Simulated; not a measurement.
# CH3 on a ZnO sheet in every 14 sites: bands and core levels, part 3 of 4

Wanted: the XPS lines and the band structure of CH3 on a ZnO sheet in every 14 sites.

DFT, PBE, plane-wave PAW, default files, scalar-relativistic.

So far, gap on the path (eV): step 2 (the plain sheet) 1.65.

## Step 4: Bands, DOS and potential

The main run: bands along the zone's path, the projected DOS and the planar potential. The cell holds 7 small cells, so the bands are unfolded.

input.yaml

```yaml
crystal:
  lattice:
    - [8.225, 2.8492235785, 0.0]
    - [-6.58, 5.6984471569, 0.0]
    - [0.0, 0.0, 16.2490753585]
  atoms:
    - { symbol: H, position: [0.8906547079, 0.4968610869, 0.5961331026], spin: 0.3 }
    - { symbol: H, position: [0.7886034275, 0.252350283, 0.5961787831], spin: 0.3 }
    - { symbol: H, position: [1.0331148289, 0.3948115823, 0.5961744647], spin: 0.3 }
    - { symbol: C, position: [0.9041239841, 0.3813296794, 0.5830340232], spin: 0.3 }
    - { symbol: Zn, position: [0.9041281415, 0.3812021391, 0.4468037245], spin: 0.3 }
    - { symbol: Zn, position: [0.4757806447, 0.0956340743, 0.4214847139] }
    - { symbol: O, position: [0.0947184628, 0.619662633, 0.4255657743], spin: 0.3 }
    - { symbol: O, position: [0.9520088452, 0.1906126161, 0.4255973703], spin: 0.3 }
    - { symbol: Zn, position: [0.7615402579, 0.9532234005, 0.4228329275] }
    - { symbol: Zn, position: [0.3320975761, 0.6665713519, 0.4228204911] }
    - { symbol: O, position: [0.6656621666, 0.3333077359, 0.425564073], spin: 0.3 }
    - { symbol: O, position: [0.5231024303, 0.9048158114, 0.4227899865] }
    - { symbol: Zn, position: [0.1896802365, 0.2384045931, 0.4214967096] }
    - { symbol: O, position: [0.8087790007, 0.7622208224, 0.4227902341] }
    - { symbol: O, position: [0.2374599947, 0.0478608949, 0.418711926] }
    - { symbol: Zn, position: [0.0469176374, 0.8095398014, 0.4214871339] }
    - { symbol: Zn, position: [0.6187472003, 0.5237782896, 0.4228201847] }
    - { symbol: O, position: [0.3805081458, 0.4765426879, 0.4227894471] }
magnetization:
  spin_polarized: true
kpoints:
  mp_grid: { grid: [6, 6, 1] }
scf:
  occupations: { method: fermi_dirac, width: 0.03 }
  n_extra_bands: 23
hamiltonian:
  xc: pbe
  pseudopotentials: { kind: paw }
output:
  forces: true
  write_potential: true
  volumetric_format: []
  dos:
    projected:
      site_lists:
        centre: [4, 3, 0, 1, 2, 7]
        next_shell: [10, 6, 8, 16, 12, 15, 5, 9]
        far: [13, 17, 11, 14]
    de: 0.05
    e_range: [-30, 12]
    method: { smearing: { sigma: 0.15, scheme: gaussian } }
  eigenstates:
    kpoints:
      - [0.33333333, 0.33333333, 0.0]
      - [0.25, 0.3125, 0.0]
      - [0.16666667, 0.29166667, 0.0]
      - [0.08333333, 0.27083333, 0.0]
      - [0.0, 0.25, 0.0]
      - [-0.08333333, 0.22916667, 0.0]
      # [... 30 more points ...]
      - [0.375, 0.125, 0.0]
      - [0.35416667, 0.22916667, 0.0]
    e_range: [-10.0, 5.0]
    unfold: { supercell_matrix: [[3, 1, 0], [-1, 2, 0], [0, 0, 1]] }
efield:
  axis: 3
  dipole_correction: true
```

Command:

```bash
dft run input.yaml --threads 4 --pin off --max-ram 14336MiB --backend cpu --events-out ev --progress --plain --runs-dir out
```

Numbers of over 12 decimals in the logs are rounded to 6 here.

Log:

```text
[...]
Crystal: 18 atoms, lattice volume = 1066.226 Å³
Basis set: ecut = 420 eV, 20833 PW (Γ), exchange–correlation on 120×120×240 points (8 copies of the dense FFT grid, shifted against one another)
Bands: 90, of which v1, the nominal top of the filled ones, is band 67 counted from 1 (66 counted from 0)
Symmetry: 1 space group operations
k-points: 20 of 36 (time reversal used)
[...]
Starting moments: Σ|m| = 2.4 μB on 8 of 18 sites
[...]
SCF iter   1: F=—  HF=-27518.730361 eV  |F-HF|=—  |Δ(HF+E_count)|=         —  Δρ=3.69e-2 (↑3.19e-2 ↓3.69e-2)  dr2=6.04e1  dr2_m=3.34e-1  M=0.788 μB ∫|m|=0.910 μB  β_m=0.30  ethr=3.10e-3  p=-0.000 e·Å  D=-2.18e-6 V/Å  ΔV_dip=0.00 eV  dr2_dipole=7.33e-2  V_vac-E_F(+/−)=8.14/8.14 eV  ⟨swp⟩=6.6  Hψ=16292  notcnv=0  defer=203
[...]
spin=Collinear: LDOS preconditioning applied to the charge; magnetization (m = ρ↑ − ρ↓) channel mixes plain (no charge-response kernel on spin).
SCF iter   2: F=—  HF=-27509.438375 eV  |F-HF|=—  |Δ(HF+E_count)|=    9.29e0  Δρ=2.50e-2 (↑2.17e-2 ↓2.50e-2)  dr2=2.74e1  dr2_m=1.60e-1  M=0.843 μB ∫|m|=0.951 μB  β_m=0.30  ethr=3.10e-3  p=-0.235 e·Å  D=-3.98e-2 V/Å  ΔV_dip=0.65 eV  dr2_dipole=1.18e-2  V_vac-E_F(+/−)=6.79/6.15 eV  ⟨swp⟩=2.7  Hψ=7119  notcnv=0  defer=688  κ⁻¹=1.0e0(r=1)
[...]
SCF iter  19: F=-27502.366212 eV  HF=-27502.366212 eV  |F-HF|=8.26e-9  |Δ(HF+E_count)|=   7.76e-8  Δρ=1.69e-7 (↑1.69e-7 ↓1.33e-7)  dr2=3.40e-10  dr2_m=1.60e-10  M=1.000 μB ∫|m|=1.097 μB  ethr=4.50e-12  p=0.128 e·Å  D=2.17e-2 V/Å  ΔV_dip=-0.35 eV  dr2_dipole=1.99e-14  V_vac-E_F(+/−)=4.65/5.00 eV  ⟨swp⟩=9.1  Hψ=21244  notcnv=0
SCF 1 converged in 19 iterations: F = -27502.366212 eV  dr2 = 3.40e-10
[...]
efield: sawtooth ramp at fractional position 0.9574 (kept from the solve that this one continues, or follows in the run), width 0.1000; the density the first Hamiltonian is built on has a dipole p = 0.128 e·Å; the dipole correction subtracts the counter field D = 2.17e-2 V/Å, which shifts the + side's vacuum level by -0.35 eV against the − side's; the planar-averaged density in the ramp window peaks in size at 2.1e-6 e/Å³
SCF converged after 19 iterations
Magnetization: 1.0000 μB (67.0000 up, 66.0000 down)
Absolute magnetization: 1.1013 μB (∫|ρ↑−ρ↓|, with the PAW one-centre terms)
[...]
Per-site moments (μB) at R_I (Å): [(-0.00192446, 0.449659), (-0.00192134, 0.449659), (-0.00192196, 0.449660), (0.127766, 0.449659), (0.068854, 0.797324), (0.00307088, 0.782325), (0.067167, 0.782065), (0.067073, 0.782090), (0.00304466, 0.782090), (0.00304752, 0.782065), (0.067150, 0.782080), (0.00468758, 0.783822), (0.00306854, 0.782322), (0.00468364, 0.783834), (0.00656443, 0.784366), (0.00306981, 0.782330), (0.00304492, 0.782080), (0.00468497, 0.783823)]
Free energy (F): -27502.366212 eV
[...]
Internal energy: -27502.366210 eV  (E = F + TS)
E sigma→0 (E₀):  -27502.366211 eV
Entropy (-TS):   -0.000001 eV (-0.000 meV/atom)
Fermi energy:    -2.743003 eV
Dipole field:    D = 0.021672 V/Å  (p = 0.127700 e·Å, saw-weighted, corrected)
Work function:   Φ+ = 4.6477 eV   Φ− = 4.9999 eV
[...]
--- Forces (eV/Å), atoms counted from 1 ---
  atom   1  H      0.01102644    -0.01012541    -0.00318580
  atom   2  H      0.00323270     0.01460772    -0.00317661
  atom   3  H     -0.01428905    -0.00455609    -0.00319212
  atom   4  C      0.00017330    -0.00006695     0.00928471
  atom   5  Zn    -0.00010655     0.00009608     0.00293708
  atom   6  Zn    -0.00059558     0.00150664     0.00026584
  atom   7  O     -0.00014113     0.00196207    -0.00014834
  atom   8  O      0.00190771    -0.00158978    -0.00017662
  atom   9  Zn     0.00030677     0.00160139    -0.00048144
  atom  10  Zn    -0.00103044     0.00004876    -0.00046442
  atom  11  O     -0.00211397    -0.00073200    -0.00009597
  atom  12  O      0.00048974    -0.00086957    -0.00039116
  atom  13  Zn    -0.00094357    -0.00125083     0.00025667
  atom  14  O     -0.00079728    -0.00040280    -0.00031971
  atom  15  O     -0.00001675     0.00014631    -0.00042429
  atom  16  Zn     0.00174656    -0.00029518     0.00017668
  atom  17  Zn     0.00101266    -0.00076349    -0.00050524
  atom  18  O      0.00013889     0.00068352    -0.00037563
  max |Σ_I F_I| component: 1.64e-5 eV/Å
--- Band table (eV; the first three rows and the last of 40) ---
  k-point 0 ↑: bands = [... 63 lower, -4.1662, -3.4124, -3.1006, -3.1006, -1.2352, 1.1848, 1.8052, 2.1249, ... 19 higher]
  k-point 1 ↑: bands = [... 63 lower, -4.0016, -3.5021, -3.2362, -3.1667, -1.0221, 1.2423, 1.4757, 1.8311, ... 19 higher]
  k-point 2 ↑: bands = [... 63 lower, -3.9167, -3.8551, -3.3604, -3.3434, -0.5357, 0.7627, 1.4227, 1.6023, ... 19 higher]
  k-point 19 ↓: bands = [... 63 lower, -3.8164, -3.6510, -3.6156, -2.2980, -0.0027, 0.2347, 1.5494, 1.7321, ... 19 higher]
```

Run time: 9 min. Hardware: 4 threads of Arm Neoverse V2, shared host; peak memory 5 GiB; 36 min of CPU time.

This step gave:

```yaml
free_energy: -27502.3662 eV
fermi_energy: -2.743 eV
gap_by_band_count: 0.6336 eV
absolute_magnetization: 1.101 μB
zero_of_energy: Fermi level
share_of_occupied_states_in_no_projected_shell: 0.0099 of the occupied states in the window
dos_at_the_fermi_level: 0.0151 states/eV/cell
work_function_upper_face: 4.648 eV
work_function_lower_face: 5.000 eV
```

A(k,E), total, spin up over k along the path and E. Zero: Fermi level.

Ten even steps from '0' (0.01 eV⁻¹) to '9' (3.58 eV⁻¹), each cell a mean:
```
000002123333333332122000000000
000000220022332100210000000000
000000012000000012100000000000
000000001300000220000000000000
000000000023223100000000000000
000000000000100000000000000000
000000000000000000000000000000
000000000024653100000000000000
322100013453124443100111112233
111233433300000232355333221111
000023354200000135412333320000
001322311233333211220000023100
134331000000000000013200000231
743100000000000000000233333347
556555555566666655555566666655
999998766655555666778999999999
444455666666666666665555554444
000001112222222221110000000000
000000000000000000000000000000
000000000000000000000000000000
000000000000000000000000000000
000000000000000000000000000000
```
Columns: k along the path (Å⁻¹) from 0 to 3.01; rows upwards: E (eV) from -9.7 to 4.7.

A(k,E), total, spin dn over k along the path and E. Zero: Fermi level.

Ten even steps from '0' (0.01 eV⁻¹) to '9' (3.60 eV⁻¹), each cell a mean:
```
000002113333333332122000000000
000000220012221000210000000000
000000012000000012000000000000
000000001210000220000000000000
000000000022222000000000000000
000000000000000000000000000000
000000000011111000000000000000
000000000024653100000000000000
332100013342114432100011122233
001233533300000231465332211100
000023264210000136311333320000
001322200133333200230000013100
234331000000000000003200000232
742100000000000000000133333447
566665556667776666666666666665
999998766655555666779999999999
444445666666666666654444444444
000000111112221111110000000000
000000000000000000000000000000
000000000000000000000000000000
000000000000000000000000000000
000000000000000000000000000000
```
Columns: k along the path (Å⁻¹) from 0 to 3.01; rows upwards: E (eV) from -9.7 to 4.7.

Peaks of A(k,E) at the labelled points: for each region the eleven nearest the zero at most, each over 6 % of that point's highest, less those above the energy where the solved bands run out; weight and spread sum the levels within three half widths or 0.3 eV, so near peaks share levels. Peaks of the spectral function:

| point | weight on | E (eV) | A (1/eV) | weight near the peak | rms spread of levels (eV) |
| --- | --- | --- | --- | --- | --- |
| K | total | -5.96 | 5.992 | 2.489 | 0.117 |
| K | total | -5.54 | 6.882 | 3.81 | 0.152 |
| K | total | -5.24 | 11.25 | 4.854 | 0.113 |
| K | total | -4.46 | 6.372 | 1.739 | 0.006 |
| K | total | -3.92 | 9.378 | 3.756 | 0.079 |
| K | total | -1.02 | 4.984 | 1.963 | 0.066 |
| Γ | total | -6.4 | 11.82 | 3.878 | 0.047 |
| Γ | total | -5.7 | 2.134 | 0.679 | 0.097 |
| Γ | total | -5.1 | 15.79 | 5.78 | 0.089 |
| Γ | total | -2.82 | 4.864 | 1.768 | 0.043 |
| Γ | total | -0.34 | 11.93 | 3.807 | 0.016 |
| Γ | total | 0.3 | 1.333 | 0.309 | 0 |
| Γ | total | 1.54 | 4.126 | 1.728 | 0.061 |
| Γ | total | 3.98 | 5.14 | 1.834 | 0.042 |
| Γ | total | 4.58 | 5.697 | 1.941 | 0.036 |
| M | total | -6.18 | 6.16 | 2.029 | 0.074 |
| M | total | -5.54 | 10.77 | 4.245 | 0.109 |
| M | total | -5.12 | 8.487 | 4.278 | 0.138 |
| M | total | -4.08 | 4.919 | 1.837 | 0.062 |
| M | total | -2.14 | 5.933 | 1.948 | 0.046 |
| M | total | -1.24 | 5.077 | 1.817 | 0.053 |
| M | total | -0.64 | 0.668 | 0.182 | 0.115 |

The DOS has structure finer than the step of the table below, so its rows give means over 1 eV, whole bins alone (the curve runs from -19.6 to 6.78 eV). Peaks (eV: height): total -17.3: 29.4, -6.3: 35.5, -5.1: 77.0, -1.2: 21.1; Zn 3d -5.1: 72.9; O 2p -6.3: 11.5, -5.5: 6.66, -1.2: 17.4; C 2p -5.8: 3.59, -5.3: 1.88, -0.6: 1.30, 0.5: 1.89; Zn 4s -17.5: 2.04, 5.0: 2.39, 5.6: 2.54, 6.1: 2.50.

* holds the states left over by the projection beside any projected weight of its own. The DOS by E, zero at the Fermi level; means over each step; 7 of 9 lines; values in states/eV/cell:

```csv
E (eV),total,Zn 3d,O 2p,C 2p,Zn 4s,H 1s,Zn 4p*
-19,0,0,0,0,0,0,0
-18,3.22,0.0782,0.00103,6.2e-4,0.469,3.0e-4,0
-17,10.8,0.326,0.00349,0.00259,0.598,8.7e-4,0
-16,0,0,0,0,0,0,0
-15,0,0,0,0,0,0,0
-14,0,0,0,0,0,0,0
-13,0.338,0.00237,3.6e-4,1.7e-4,0.00319,0.131,0
-12,1.66,0.0109,0.00188,0.00226,0.0152,0.666,0.0178
-11,0.00392,0,0,7.6e-6,3.5e-5,0.00161,7.6e-5
-10,0,0,0,0,0,0,0
-9,0,0,0,0,0,0,0
-8,0,0,0,0,0,0,0
-7,1.82,1.20,0.562,9.8e-4,0.0573,6.6e-4,0.00352
-6,31.1,21.0,7.24,1.32,0.629,0.783,0.101
-5,40.8,36.5,1.80,1.16,0.397,0.726,0.106
-4,7.29,3.32,2.66,0.114,1.02,0.0162,0.0728
-3,8.38,2.40,4.80,0.183,0.592,0.00735,0.244
-2,14.1,2.59,10.4,0.231,0.302,0.00750,0.483
-1,12.7,2.03,9.75,0.410,0.124,0.0102,0.270
0,1.57,0.244,0.725,0.498,0.0315,0.00789,0.0332
1,0.305,0.0189,0.0671,0.168,0.0256,0.00290,0.00886
2,1.18,0.0225,0.126,0.0278,0.728,0.0136,0.0738
3,1.98,0.0320,0.305,0.0106,1.17,0.0232,0.213
4,4.63,0.0316,0.464,0.0258,1.50,0.222,2.12
5,11.1,0.0397,0.648,0.0667,1.86,0.311,7.99
6,16.1,0.0374,0.639,0.106,1.97,0.289,12.9
```

Simulated valence spectra by photon energy, shown to 13 eV, since a deeper line would dwarf them at some energies; the 100 % can be that line's tail at the edge; this run's widths, added to any smearing of the DOS itself: Gaussian 0.2 eV, Lorentzian 0.2 eV plus 0.03 an eV of depth. Table of intensity by binding energy, zero at the Fermi level; values in % of the maximum within 13 eV:

| binding energy (eV) | 21.2 eV | 60 eV | 1486.7 eV | 8047.8 eV |
| --- | --- | --- | --- | --- |
| -1.0 | 1.59 | 0.973 | 0.364 | 0.623 |
| -0.5 | 2.57 | 1.51 | 0.491 | 0.827 |
| 0.0 | 6.17 | 3.42 | 0.882 | 1.38 |
| 0.5 | 36.7 | 19.1 | 3.58 | 5.09 |
| 1.0 | 72.6 | 38.3 | 6.54 | 10.7 |
| 1.5 | 91.6 | 47.1 | 8.41 | 15.0 |
| 2.0 | 78.5 | 41.8 | 8.87 | 18.0 |
| 2.5 | 60.7 | 33.1 | 8.44 | 20.7 |
| 3.0 | 38.3 | 22.9 | 8.66 | 24.4 |
| 3.5 | 31.0 | 20.9 | 11.0 | 32.5 |
| 4.0 | 31.1 | 23.5 | 15.3 | 43.5 |
| 4.5 | 25.7 | 28.8 | 23.6 | 31.4 |
| 5.0 | 68.3 | 91.8 | 89.1 | 92.2 |
| 5.5 | 94.2 | 88.4 | 77.4 | 74.0 |
| 6.0 | 85.2 | 71.7 | 45.0 | 53.1 |
| 6.5 | 46.7 | 39.7 | 27.6 | 37.7 |
| 7.0 | 10.3 | 8.95 | 6.39 | 8.39 |
| 7.5 | 4.28 | 3.82 | 2.75 | 3.66 |
| 8.0 | 2.49 | 2.26 | 1.64 | 2.30 |
| 8.5 | 1.66 | 1.56 | 1.12 | 1.70 |
| 9.0 | 1.21 | 1.18 | 0.839 | 1.40 |
| 9.5 | 0.922 | 0.973 | 0.669 | 1.26 |
| 10.0 | 0.731 | 0.880 | 0.567 | 1.23 |
| 10.5 | 0.596 | 0.918 | 0.518 | 1.31 |
| 11.0 | 0.497 | 1.28 | 0.543 | 1.65 |
| 11.5 | - | 3.40 | 0.878 | 3.30 |
| 12.0 | - | 5.76 | 1.27 | 5.16 |
| 12.5 | - | 5.56 | 1.25 | 5.23 |

Maxima picked by a test of local sharpness, so broad peaks and shoulders can be missing; peaks within 0.45 eV of a curve's cut are left out. Valence peaks, by row:

```
photon energy (eV)  binding energy (eV)  height (% of the maximum within 13 eV)  main shell  its share (%)
              21.2                  5.7                                   97.93        O 2p          35.26
              21.2                  3.9                                   31.84        O 2p          75.28
              21.2                  1.3                                     100        O 2p          94.18
                60                 17.3                                   17.66        O 2s          95.04
                60                 5.15                                     100       Zn 3d          83.29
                60                 3.95                                   23.66        O 2p          46.97
                60                  1.3                                    51.3        O 2p          86.89
              1487                17.35                                   27.11        O 2s          93.92
              1487                 5.15                                     100       Zn 3d           98.7
              1487                  2.1                                   9.054       Zn 3d          78.21
              8048                17.35                                   177.9        O 2s          88.77
              8048                  6.2                                   55.39       Zn 3d          60.77
              8048                 5.15                                     100       Zn 3d          84.44
              8048                 3.95                                   44.19       Zn 4s          69.28
```

From the Fermi level. The planar mean, electrostatic potential by z:

```csv
z (Å),"planar mean, electrostatic potential (eV)"
0,4.80
1,5.00
2,5.00
3,5.00
4,4.99
5,4.87
6,2.09
7,-12.4
8,3.18
9,3.93
10,3.53
11,4.61
12,4.65
13,4.65
14,4.65
15,4.65
16,4.74
```

The intensity has structure finer than the step of the table below, so its rows give means over 1 eV, whole bins alone (the curve runs from -19.6 to 1.38 eV). Peaks (eV: height): C K -5.5: 99.7, -0.6: 27.4; C K, E along x -5.6: 143; C K, E along y -5.6: 143; C K, E along z -0.6: 81.4; Zn L-alpha -5.3: 99.8.

Shapes are the site's partial DOS without matrix elements, which overweights lines from ligand s bands. Table of intensity by emission energy less the core level's binding energy, zero at the Fermi level; means over each step; 7 of 9 lines; values in % of the unpolarised maximum:

```csv
emission energy less the core level's binding energy (eV),C K,"C K, E along x","C K, E along y","C K, E along z",Zn L-alpha,O K,"O K, E along x"
-19,0.0500,0.0582,0.0582,0.0336,0.304,0.0593,0.0666
-18,0.109,0.109,0.109,0.110,0.645,0.0784,0.0908
-17,0.151,0.161,0.161,0.130,0.818,0.0942,0.110
-16,0.0843,0.102,0.102,0.0491,0.488,0.0941,0.107
-15,0.0855,0.107,0.107,0.0431,0.428,0.110,0.126
-14,0.105,0.130,0.130,0.0542,0.490,0.134,0.155
-13,0.153,0.167,0.167,0.124,0.617,0.173,0.199
-12,0.255,0.223,0.223,0.321,0.814,0.229,0.265
-11,0.267,0.314,0.314,0.172,1.11,0.303,0.363
-10,0.358,0.476,0.476,0.122,1.66,0.445,0.547
-9,0.599,0.816,0.816,0.164,2.82,0.756,0.962
-8,1.27,1.77,1.77,0.264,6.21,1.87,2.51
-7,6.99,10.2,10.2,0.625,23.0,15.9,22.9
-6,68.2,99.3,99.3,5.97,70.0,44.3,59.1
-5,68.9,95.2,95.2,16.3,86.2,21.8,25.5
-4,15.6,14.3,14.3,18.3,32.8,24.0,33.4
-3,12.2,2.38,2.37,31.8,15.3,45.7,51.5
-2,15.0,1.10,1.10,42.7,11.6,86.0,65.0
-1,21.4,0.543,0.543,63.1,8.13,73.9,43.8
0,9.98,0.321,0.321,29.3,3.26,12.7,11.8
```

Recipe: projected DOS times atomic cross section and asymmetry factor (linear light, 30° from the polarisation), occupied states only, Fermi edge at 300 K, a Lorentzian width of 0.2 eV growing by 0.03 eV per eV of binding energy, and a resolution of 0.2 eV. Each atom is damped by exp[−depth/(λ cos θ)], θ = 75° from the normal, λ from the universal curve. Curves are cut 10 eV under the photon energy, above any shell that the free atom's threshold puts out of reach, or at the lower edge of the window: 11.2 eV at 21.2 eV, 19.6 eV at 60 eV, 19.6 eV at 1486.7 eV and 19.6 eV at 8047.8 eV. A star in tables and legends marks shells that hold the states left over by the projection (1.0 % of the filled ones), a stand-in for orbitals that the files don't project on. Matrix elements of the solid and inelastic losses aren't modelled, nor non-dipole terms, which matter above 3 keV.

Share of each shell in the spectrum's area (%), by photon energy:

| shell | 21.2 eV | 60 eV | 1486.7 eV | 8047.8 eV |
| --- | --- | --- | --- | --- |
| Zn 4s | 0.1 | 0.2 | 2.4 | 22.5 |
| Zn 3d | 12.0 | 44.6 | 77.7 | 28.9 |
| C 2s | 0.0 | 2.4 | 0.7 | 1.3 |
| C 2p | 14.7 | 5.4 | 0.0 | 0.0 |
| H 1s | 5.5 | 1.2 | 0.0 | 0.0 |
| O 2s | 0.0 | 7.2 | 17.1 | 46.2 |
| O 2p | 67.5 | 38.9 | 1.9 | 0.8 |

The largest force component on a free atom is 0.015 eV/Å, so the atoms are at rest for these settings too. At the Fermi level the DOS is 0.02 states/eV a cell, a small value.

[end of part 3 of 4]

[Logs are printed without paths, hosts, clocks, repeated set-up lines and the standing remarks that a program may print on its own settings, such as how far it seeks lower states.]

[Hosts, paths, dates, database ids (printed as entryN), source tags and the programs' standing remarks are cut or masked in the printed files.]

[Maps of the electrostatic potential energy from the program leave out the sawtooth potential of an applied field or a dipole correction, so their vacuum need not be flat; work functions include it.]
